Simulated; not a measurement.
Relaxed sheet of InAs (a trial structure of the honeycomb type):

```
CELL_PARAMETERS angstrom
4.33544 0.00000 0.00000
-2.16772 3.75460 0.00000
0.00000 0.00000 28.00000
ATOMIC_POSITIONS crystal
In 0.33333 0.66667 0.51194
As 0.66667 0.33333 0.48806
```

Method: DFT PBE+D3(BJ), scalar-relativistic, plane waves, PAW. Plane waves to 420 eV, a k mesh through Γ of 12×12×1 on the computed 2-atom cell and Gaussian smearing (0.01 eV); no spin polarisation. No periodic images along c.

Atoms relax at each strain; stress is positive in compression. Unstrained: gap 0.86 eV, thickness 0.669 Å.

Problem. How does it respond to biaxial strain of -4, -2, +2, +4, +7 %?

Solution.
```json
{"strain (%)": "-4", "ΔE (meV/cell)": "92.3", "σxx (N/m)": "2.40", "σyy (N/m)": "2.40", "gap": "1.20 eV", "thickness (Å)": "0.802"}
{"strain (%)": "-2", "ΔE (meV/cell)": "22.8", "σxx (N/m)": "1.15", "σyy (N/m)": "1.15", "gap": "1.06 eV", "thickness (Å)": "0.729"}
{"strain (%)": "+2", "ΔE (meV/cell)": "20.4", "σxx (N/m)": "-0.97", "σyy (N/m)": "-0.97", "gap": "0.51 eV", "thickness (Å)": "0.617"}
{"strain (%)": "+4", "ΔE (meV/cell)": "79.1", "σxx (N/m)": "-1.80", "σyy (N/m)": "-1.80", "gap": "0.20 eV", "thickness (Å)": "0.583"}
{"strain (%)": "+7", "ΔE (meV/cell)": "223.5", "σxx (N/m)": "-2.65", "σyy (N/m)": "-2.65", "gap": "none (metal or semimetal)", "thickness (Å)": "0.529"}
```

The smearing is narrow for a metal on this mesh. Gaps are read on the k points sampled, so a band crossing between them can be missed.

Wall-clock times with 2 atoms in the input, where recorded: PBE+D3(BJ) relaxation (5 runs), 60 s to 1.7 min each on one thread of Arm Neoverse V2; PBE+D3(BJ) cell relaxation, 2.1 min on one thread of Arm Neoverse V1. Launch command: `dft run input.yaml --threads 1 --pin off --max-ram 2560MiB --backend cpu --events-out ev --progress --plain --runs-dir out`. The times give a sense of scale, and aren't a controlled comparison. The hosts were shared with other jobs. The program was a development build.
